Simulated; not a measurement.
# YbSi₂Os₂: settings compared

Input:

```yaml
crystal:
  lattice:
    - [0.121554, 4.152303, -0.099507]
    - [3.904993, 0.121554, 0.008422]
    - [2.003433, 2.253186, -4.668125]
  atoms:
    - { symbol: Yb, position: [0.985371, 0.000642, 0.987335] }
    - { symbol: Os, position: [0.751941, 0.239635, 0.521238] }
    - { symbol: Os, position: [0.24297, 0.753239, 0.53081] }
    - { symbol: Si, position: [0.351803, 0.380072, 0.264106] }
    - { symbol: Si, position: [0.643161, 0.618175, 0.742449] }
kpoints:
  mp_grid: { grid: [5, 5, 4], shift: [0.0, 0.0, 0.0] }
magnetization:
  spin_polarized: false
scf:
  occupations: { method: tetrahedron }
hamiltonian:
  pseudopotentials: { kind: paw }
  xc: pbe
  hubbard: { projectors: atomic, sites: [{ species: Yb, l: f, u_eff: 7.32 }] }
basis:
  ecutwfc: 420
output:
  forces: true
  stress: true
  eigenvalues: true
```

The command:

```bash
dft run input.yaml --threads 1 --pin off --max-ram 2560MiB --backend cpu --events-out ev --progress --plain --runs-dir out
```

Origin of the cell: a strained cell with displaced atoms, so it need not be a known compound.

Output of this run (shortened):

```
Warning: output.forces, output.stress, relax.cell or npt_langevin: where a Kohn–Sham band that disperses or a degenerate level is filled in part under the method tetrahedron, the forces or th […]
band count auto-derived: 40 (N_el = 64.0; filled up to band 32; 39 by the electrons, moments and atoms)
Pseudopotentials: kind: paw
Pseudopotential: Yb, paw, valence charge 24, recommended cutoff 420 eV (normal), Yb.paw
Pseudopotential: Os, paw, valence charge 16, recommended cutoff 420 eV (normal), Os.paw
Pseudopotential: Si, paw, valence charge 4, recommended cutoff 420 eV (normal), Si.paw
Functional definition: PBE
  exchange = pbe_x(kappa = kappa, mu = beta*pi^2/3)
  correlation = pbe_c(beta = beta)
Crystal: 5 atoms, lattice volume = 74.840 Å³
Basis set: ecut = 420 eV, 1461 PW (Γ), exchange–correlation on 60×54×80 points (8 copies of the dense FFT grid, shifted against one another)
Bands: 40, of which v1, the nominal top of the filled ones, is band 32 counted from 1 (31 counted from 0)
[… 9 lines left out …]
Initial density: superposition of atomic densities (chi_scale 0.1, normalization cell, long waves of neutral atoms under a Hubbard term (reshape's long-wave potential 0.00 eV rms, cloud 2.55 Å wide))
Functional: x = pbe(κ = 0.804, μ = 0.219515), c = pbe(β = 0.066725)
SCF iter   1: F=—  HF=-37836.877972 eV  Δρ=6.00e-2  dr2=2.46e0
SCF iter   2: F=—  HF=-37836.641099 eV  Δρ=4.75e-2  dr2=2.08e0  defer=115
SCF iter   3: F=—  HF=-37836.495051 eV  Δρ=3.81e-2  dr2=1.03e0  defer=114
SCF iter   4: F=—  HF=-37836.248959 eV  Δρ=2.10e-2  dr2=3.24e-1  defer=116
SCF iter   5: F=—  HF=-37836.174963 eV  Δρ=5.49e-3  dr2=2.67e-2  defer=116
[… 2 lines left out …]
SCF iter   8: F=—  HF=-37836.170574 eV  Δρ=7.37e-4  dr2=4.09e-4  defer=115
SCF iter   9: F=—  HF=-37836.170524 eV  Δρ=9.42e-5  dr2=3.95e-6  defer=115
SCF iter  10: F=—  HF=-37836.170531 eV  Δρ=8.53e-5  dr2=5.26e-6  defer=115
SCF iter  11: F=—  HF=-37836.170517 eV  Δρ=2.52e-5  dr2=6.16e-7  defer=115
SCF iter  12: F=-37836.170521 eV  HF=-37836.170521 eV  Δρ=5.12e-6  dr2=2.67e-8
SCF 1 converged in 12 iterations: F = -37836.170521 eV  dr2 = 2.67e-8
SCF converged after 12 iterations
Stability not checked: this state was not tested for a lower state beside it, because cold or Methfessel-Paxton smearing, or corrected tetrahedra, fill the levels in a way that the test cannot read (fill_not_monotonic; […]
Free energy (F): -37836.170521 eV
Harris-Foulkes:  -37836.170521 eV  (|F-HF|=9.07e-9)
Internal energy: -37836.168132 eV  (E = F + TS)
E sigma→0 (E₀):  -37836.170521 eV
Entropy (-TS):   -0.002389 eV (-0.478 meV/atom)
Fermi energy:    18.471329 eV
--- Per-component energies (eV) ---
  E_band       = -60.337369
  E_kinetic    = 1594.922399
  E_local      = -8217.852591  (includes V_loc(G=0)·N_el)
  E_nonlocal   = 607.765103
  E_hartree    = 3602.050800
  E_xc         = -819.784693
  E_vxc        = -881.795825  (∫ρ·V_xc dr)
  E_hubbard    = 0.438964  (on-site DFT+U / exact-exchange correction)
  E_vhub       = -49.917940  (the Hubbard potential's part of the band-sum identity)
  E_paw        = -26410.024393  (= ΣΔE_a)
  E_vpaw       = -317.556970  (= ΣTr[D̂ρ^β])
  E_aug_tail   = -0.000132  (compensation charges beyond the density's cutoff)
  E_ewald      = -8193.683589
  E_smearing   = -0.002389  (= −TS)
  Σ components = -37836.170521   (vs F -37836.170521, Δ=0.00e0)
--- Forces (eV/Å), atoms counted from 1 ---
  atom   1  Yb     0.296033     0.528980    -1.595347
  atom   2  Os    -0.751987    -2.640717     2.347478
  atom   3  Os    -1.218796     1.540716     1.574844
  atom   4  Si     0.347900     1.982801     0.818363
  atom   5  Si     1.326858    -1.411770    -3.145329
  max |Σ_I F_I| component: 1.03e-5 eV/Å
--- Stress (GPa, compression-positive) ---
       43.681210      -7.043850      -1.688191
       -7.043849      29.851038       8.502272
       -1.688191       8.502272      31.159733
  P = ⅓ Tr σ = 34.8973 GPa (348.973 kbar)
Occupation matrices written to <dir>
```

The same input was run again with these changes:

1. `scf.eigensolver.kind` default → davidson; `basis.precision` default → f64; `hamiltonian.xc` pbe → revpbe
2. `scf.mixing.preconditioner` default → resta; `accuracy` default → medium
3. `basis.ecutwfc` 420 → "58.8 Ry"; `crystal.symmetry` default → { detect: false }
4. `hamiltonian.dispersion` default → d3bjatm

| run | end | SCF iterations | P (GPa) | max force component (eV/Å) | moment (μB) | ΔE(σ→0) (meV/atom) |
| --- | --- | --- | --- | --- | --- | --- |
| base | converged | 12 | 34.90 | 3.145 | – | 0 |
| 1 | converged | 13 | 37.55 | 3.209 | – | – |
| 2 | converged | 13 | 34.90 | 3.145 | – | 0.00 |
| 3 | converged | 12 | 34.88 | 3.144 | – | -1.61 |
| 4 | converged | 12 | 29.89 | 3.151 | – | – |

Energies are compared only where functional, datasets, charge and starting cell are the same.

Caveats of the base run: forces and stress under tetrahedra may miss the slope of the energy; no spin polarisation, so a magnetic state may lie lower; no spin-orbit coupling, though heavy elements are present; the given cell is far from equilibrium, with atoms too close or a volume far off; the k mesh is coarse if the cell is a metal.

Run 1: forces of this functional can be a tenth off on datasets made under PBE.

The base run took 29 s of wall time on 1 CPU thread(s) of a shared host, from the program's own first density.
